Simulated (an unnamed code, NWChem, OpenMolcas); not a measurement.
## Computed against measured: dipole moment

8 molecules with halogens; the dipole moment in D, computed less measured. Shapes, held fixed at every level: PBE0-D4/def2-TZVP. No vibrational averaging. Dipoles are compared by magnitude; molecules under 1 D, whose direction can flip, are left out. Programs: unnamed code, NWChem 7.3.0, OpenMolcas 26.06. A level may come from different programs for different species; with the same settings they agree closely. Measured values: NIST CCCBDB.

Levels: A = r2SCAN-D4/def2-TZVPP; B = B3LYP/6-31G* (Cartesian functions); C = B3LYP-D4/def2-TZVPP.

```csv
molecule,measured,A,B,C
HCl (hydrogen chloride),1.08,+0.14,+0.38,+0.11
CH2ClF (SMILES FCCl),1.82,-0.05,+0.03,-0.04
CH3F (fluoromethane),1.85,-0.12,-0.16,-0.05
CHF3 (trifluoromethane),1.65,-0.15,-0.26,-0.08
C2H3Cl (SMILES C=CCl),1.45,-0.09,+0.06,-0.10
C2H5Br (bromoethane),2.03,+0.18,+0.21,+0.10
C2H5F (SMILES CCF),1.96,-0.13,-0.26,-0.09
C3H5Cl (SMILES C/C=C/Cl),1.97,-0.04,0.00,-0.10
```

**Question.** Sum up the errors.

**Answer.** 
| level | kind | mean error | mean absolute error | worst case |
| --- | --- | --- | --- | --- |
| r2SCAN-D4/def2-TZVPP | meta-GGA | -0.033 | 0.113 | C2H5Br |
| B3LYP/6-31G* (Cartesian functions) | global hybrid | 0.000 | 0.170 | HCl |
| B3LYP-D4/def2-TZVPP | global hybrid | -0.031 | 0.084 | HCl |

On this set B3LYP-D4/def2-TZVPP has the smallest mean absolute error and B3LYP/6-31G* (Cartesian functions) the largest. r2SCAN-D4/def2-TZVPP is too low in 6 of 8; B3LYP-D4/def2-TZVPP is too low in 6 of 8. The levels differ in basis as well as in method. The tabulated value of HCl is in doubt (older tables, estimates, or at odds with other calculations) and kept here. Over the 7 molecules whose values aren't doubted the mean absolute errors are A 0.109; B 0.140; C 0.080. The smallest two are near a tie. Relativity is left out for Br. The set is small.

The vanishing mean error of B3LYP/6-31G* is a cancellation between halogens, not accuracy: the three molecules with fluorine as their only halogen come out too low, while those containing chlorine or bromine are on target or too high. Because the shapes are fixed and the D4 term leaves the density unchanged, the contrast with B3LYP-D4/def2-TZVPP is essentially a basis effect. The larger basis raises the dipole of all three pure fluorides and lowers it in every molecule containing chlorine or bromine.

Fluorine draws charge strongly into a compact valence shell, and a small basis probably lacks the flexibility to describe that anionic density, so the C–F bond appears too weakly polar. For the larger, more polarisable chlorine and bromine, the missing freedom more likely lies in the polarisation of the lone pairs, which opposes the bond dipole; in bromoethane the excess falls from +0.21 to +0.10. How much of the remaining error belongs to the functionals themselves would only emerge with diffuse functions added.

Wall times: B3LYP-D4/def2-TZVPP single point in the unnamed code (8 runs, 2 to 9 atoms), 0.25 to 4 s each on 2 to 4 threads; r2SCAN-D4/def2-TZVPP single point in the unnamed code (8 runs, 2 to 9 atoms), 0.6 to 5.5 s each on 2 to 4 threads; PBE0-D4/def2-TZVP vibrational analysis in the unnamed code (8 runs, 2 to 9 atoms), 1.5 to 60 s each on 2 to 4 threads. They ran on various AMD EPYC, Arm Neoverse and Intel Xeon processors (where recorded). Each time covers all that its run computed. Some hosts were shared with other jobs. The unnamed code was a development build.
